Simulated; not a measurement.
Level of theory: DFT PBE, scalar-relativistic, plane waves, PAW. All cells share a 420 eV cutoff and Γ-centred k meshes spaced at most about 0.3 Å⁻¹ (2π included). No spin polarisation.

These are static total energies at zero pressure.

Two relaxed structures of Sn₂PbO₃:

A.

```yaml
crystal:
  lattice:
    - [3.91970, 0.00000, 0.00000]
    - [0.00000, 3.91970, 0.00000]
    - [0.00000, 0.00000, 15.66076]
  atoms:
    - { symbol: Sn, position: [0.00000, 0.00000, 0.08143] }
    - { symbol: Sn, position: [0.50000, 0.50000, 0.25308] }
    - { symbol: Sn, position: [0.50000, 0.50000, 0.59461] }
    - { symbol: Sn, position: [0.50000, 0.50000, 0.93536] }
    - { symbol: Pb, position: [0.00000, 0.00000, 0.40502] }
    - { symbol: Pb, position: [0.00000, 0.00000, 0.74673] }
    - { symbol: O, position: [0.00000, 0.50000, 0.00521] }
    - { symbol: O, position: [0.00000, 0.50000, 0.32253] }
    - { symbol: O, position: [0.00000, 0.50000, 0.66415] }
    - { symbol: O, position: [0.50000, 0.00000, 0.00521] }
    - { symbol: O, position: [0.50000, 0.00000, 0.32253] }
    - { symbol: O, position: [0.50000, 0.00000, 0.66415] }
```

B.

```yaml
crystal:
  lattice:
    - [3.92285, 0.00000, 0.00000]
    - [0.00000, 3.92285, 0.00000]
    - [0.00000, 0.00000, 15.88843]
  atoms:
    - { symbol: Sn, position: [0.00000, 0.50000, 0.75480] }
    - { symbol: Sn, position: [0.50000, 0.00000, 0.92821] }
    - { symbol: Sn, position: [0.00000, 0.50000, 0.07179] }
    - { symbol: Sn, position: [0.50000, 0.00000, 0.24520] }
    - { symbol: Pb, position: [0.50000, 0.00000, 0.60485] }
    - { symbol: Pb, position: [0.00000, 0.50000, 0.39515] }
    - { symbol: O, position: [0.50000, 0.50000, 0.68331] }
    - { symbol: O, position: [0.00000, 0.00000, 0.68331] }
    - { symbol: O, position: [0.50000, 0.50000, 0.00000] }
    - { symbol: O, position: [0.00000, 0.00000, 0.00000] }
    - { symbol: O, position: [0.00000, 0.00000, 0.31669] }
    - { symbol: O, position: [0.50000, 0.50000, 0.31669] }
```

Task: Which arrangement of the elements on these sites is preferred, and by what margin?

Result: A is lower, by 9 meV/atom. The two share one framework of sites and differ in which element sits where. A has space group P4mm (No. 99), 20.1 Å³/atom and a gap of 0.85 eV on its mesh; B has space group P4/nmm (No. 129), 20.4 Å³/atom and a gap of 0.85 eV. Counting O atoms around Pb and Sn (those within 1.25 times the shortest such distance or 1.15 times the sum of covalent radii, 1.27 where that leaves under three), A and B both have Sn 4, Pb 4. Both come from invented guesses. The lowest form computed isn't among them: it has space group Pmmn (No. 59), 20.1 Å³/atom and lies 14 meV/atom below the best shown.

No dispersion correction is applied, so the spacing and binding between layers, chains or molecules are poorly described (P4mm, P4/nmm), and this can change margins and order among such cells. Spin–orbit coupling, which can matter for Pb, is left out. Kohn–Sham gaps at this level usually fall short of measured ones. The missing spin–orbit coupling can work the other way here. Cells relaxed within their symmetry can be saddle points.
